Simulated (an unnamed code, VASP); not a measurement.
# YN in VASP and in the unnamed code

```
Y N
1.0
     0.00000    2.63372    2.63372
     2.64531    0.00000    2.63372
     2.64531    2.63372    0.00000
Y N
1 1
Direct
  0.00000 0.00000 0.00000
  0.25000 0.25000 0.25000
```

Change from the starting cell: uniaxial_x strain +0.4%.

Alike in both runs: task single point; functional r2SCAN; k mesh 8 × 8 × 8; no spin polarisation.

|  | VASP | unnamed code |
| --- | --- | --- |
| version | VASP 6.6.1 | unnamed code |
| potentials or method | VASP PAW PBE potentials, release 64 (Y_sv, N) | plane waves, PAW |
| plane-wave cutoff (eV) | 520 | 500 |
| occupations | gaussian, width 0.01 eV | fixed |
| valence electrons in the cell | 16 | 16 |

|  | VASP | unnamed code | unnamed code less VASP |
| --- | --- | --- | --- |
| gap on the k mesh at the Fermi level (eV) | 2.50 | 2.49 | -0.008 |
| pressure (GPa) | -0.5 | -0.5 | 0.00 |
| largest component of the traceless stress (GPa) | 0.10 | 0.10 | +0.001 |

Caveats: the PAW data sets were made with another functional, which shifts forces and pressure a little (VASP). A k mesh can miss the band edges.

Run times:

- unnamed code: 3.8 s of wall time on 4 threads (processor not recorded), started by `dft run input.yaml --threads 4 --pin off --max-ram 3686MiB --backend cpu --events-out ev --progress --plain --runs-dir out`.

Each run was timed once on a host shared with other jobs, which can slow it. A run may also have computed things that aren't shown. The unnamed code was a development build. These times show the scale of the cost.
